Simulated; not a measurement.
The elements of this relaxed trial crystal are hidden behind letters.

```
lattice vectors (Å)
   3.6879    0.0000    0.0000
   0.0000    7.4750    0.0000
   0.0000    0.0000    5.3316
fractional positions
X 0.0000 0.2694 0.0018
X 0.5000 0.0000 0.4981
X 0.0000 0.7306 0.0018
Z 0.5000 0.5000 0.5102
Q 0.5000 0.2798 0.7273
Q 0.0000 0.0000 0.2271
Q 0.5000 0.7202 0.7273
Q 0.0000 0.5000 0.3063
```

Level of theory: DFT PBE, scalar-relativistic, plane waves, PAW. Cutoff 420 eV, Γ-centred 8×4×6 mesh (8-atom cell), Gaussian smearing of 0.02 eV, no spin polarisation.

* Space group: Pmm2 (No. 25)
* Conventional cell: a = 3.688 Å, b = 7.475 Å, c = 5.332 Å
* Volume per atom: 18.37 Å³
* Density: 2.44 g/cm³
* Formation energy: −0.435 eV/atom
* Gap on the 8×4×6 mesh of the 8-atom cell: 0.99 eV

Energies are uncorrected and count from the elements' standard states at the same level.

Question: X is a p-block element of period 3, Z is a p-block element of period 2 and Q is a p-block element of period 3. Which elements are they?

Answer: X = Al, Z = B, Q = P, so the formula is Al3BP4. Density times volume gives a mean mass of 2.44 × 18.37/1.6605 = 27.0 u per atom, and this set has 27.0 u. Al on a site of symmetry m has 4 P at 2.34–2.37 Å; B is surrounded by 2 P at 2.01 Å and 2 P at 2.14 Å; P on a site of symmetry m is surrounded by 1 B at 2.01 Å and 3 Al at 2.36–2.42 Å; 3 more sites not described. Other sets within the hints have nearly the same mass, so mass alone doesn't settle it; this one was computed.

Kohn–Sham gaps at this level usually fall short of measured ones. A later test with randomly moved atoms came back to the same energy, though modes that don't fit the test's cell weren't probed. Another cell of the same search, in Pmn2_1, lies 41 meV/atom lower, so this cell isn't the stable form at this level.

Cost: 3 of the runs behind this (PBE cell relaxation; inputs of 8 to 16 atoms) took 18 to 83 s of wall time each, on one thread of Intel Xeon 6975P-C (Granite Rapids). Launch command: `dft run input.yaml --threads 1 --pin off --max-ram 2560MiB --backend cpu --events-out ev --progress --plain --runs-dir out`. The hosts were shared, so the times are rough. The program was a development build.
